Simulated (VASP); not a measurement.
A run of VASP 6.6.1:

INCAR

```
SYSTEM = SnS
PREC = Accurate
ENCUT = 520
EDIFF = 1E-6
ISMEAR = 0
SIGMA = 0.1
LREAL = .False.
LASPH = .True.
NELM = 100
ALGO = Fast
ISIF = 2
LWAVE = .False.
LCHARG = .True.
LDIPOL = .True.
IDIPOL = 3
DIPOL = 0.5 0.5 0.500
GGA = PE
IVDW = 12
LELF = .True.
LVHAR = .True.
LVACPOTAV = .True.
NBANDS = 28
```

The input KPOINTS:

```
regular mesh
0
Gamma
  6 6 1
  0 0 0
```

File POSCAR:

```
SnS
1.0
    3.7928000000      0.0000000000      0.0000000000
    0.0000000000      3.7928000000      0.0000000000
    0.0000000000      0.0000000000     30.0000000000
Sn S
2 2
Direct
    0.0000000000      0.0000000000      0.5000000000
    0.5000000000      0.5000000000      0.5000000000
    0.0000000000      0.5000000000      0.5474100000
    0.5000000000      0.0000000000      0.4525900000
```

Potentials or basis: VASP PAW PBE potentials, release 64 (Sn_d, S).

The run is started by

```sh
$ cat potpaw_PBE.64/Sn_d/POTCAR potpaw_PBE.64/S/POTCAR > POTCAR
$ mpirun -np 1 vasp_std > vasp.out
```

Hardware: 1 thread of Intel(R) Xeon(R) Platinum 8488C (Sapphire Rapids) (shared host).

**Question.** Estimate the wall time of this run.

**Answer.** Wall time 4.4 min on 1 thread of Intel(R) Xeon(R) Platinum 8488C (Sapphire Rapids), on a shared host, peak memory 0.45 GiB. Counts: scf iterations 25, k points 10.
